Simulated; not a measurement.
The calculation used an electronic-structure code, DFT PBE, scalar-relativistic, plane waves, PAW. Settings: cutoff 420 eV, Γ-centred meshes spaced at most about 0.3 Å⁻¹, and about 0.25 Å⁻¹ or finer for metals (2π included), Gaussian smearing. No spin polarisation in the final relaxations.

Temperature and zero-point effects are left out. All come from trial cells, and lower structures may exist.

**Question.** Which of these relaxed structures of Sn3GeSe4 is the lowest in energy?
A.

```xyz
8
Lattice="-2.9874 2.9874 5.9667 2.9874 -2.9874 5.9667 2.9874 2.9874 -5.9667" Properties=species:S:1:pos:R:3 pbc="T T T"
Sn    0.0000    0.0000    5.9667
Sn    0.0000    2.9874    2.9833
Sn    2.9874    0.0000    2.9833
Ge    0.0000    0.0000    0.0000
Se    0.0000    0.0000    9.0563
Se    0.0000    0.0000    2.8771
Se    0.0000    2.9874    0.0000
Se    2.9874    0.0000    0.0000
```

B.

```xyz
8
Lattice="7.3298 0.0000 0.0000 0.0000 4.2008 0.0000 -2.4292 0.0000 7.0792" Properties=species:S:1:pos:R:3 pbc="T T T"
Sn    3.6753    0.0000    0.0421
Sn   -1.2066    0.0000    3.6139
Sn    2.4542    2.1004    3.7032
Ge   -0.0400    2.1004    0.2415
Se    5.0104    2.1004    1.6102
Se    1.1054    0.0000    1.5621
Se    3.6685    0.0000    5.2477
Se    0.0349    2.1004    5.2168
```

**Answer.** B. It has Sn and Ge ordered on rock salt sites, space group Pm (No. 6); the next, A, with Sn and Ge ordered on rock salt sites, space group I4/mmm (No. 139), lies 15 meV/atom higher. Counting Ge or Se atoms around Sn (for each partner element, those within 1.25 times its shortest distance or 1.15 times the sum of covalent radii, where it is the nearest in units of that sum or under 1.3; a plus sign parts groups by distance over the sum of covalent radii; a slash parts the counts of unlike sites), the lowest has Sn 3+3/6 and the next has Sn 6.

Cells relaxed within their symmetry can be saddle points. Some structure types and database cells were kept out of the candidates from the start, so a known form may be missing.

Time and hardware: of two of the runs behind this (PBE cell relaxation; inputs of 8 atoms), the shorter needed 2 min of wall time and the longer 6 min, on one thread of Intel Xeon 6975P-C (Granite Rapids). Launch command: `dft run input.yaml --threads 1 --pin off --max-ram 2560MiB --backend cpu --events-out ev --progress --plain --runs-dir out`. The hosts were shared with other jobs. The program was a development build.
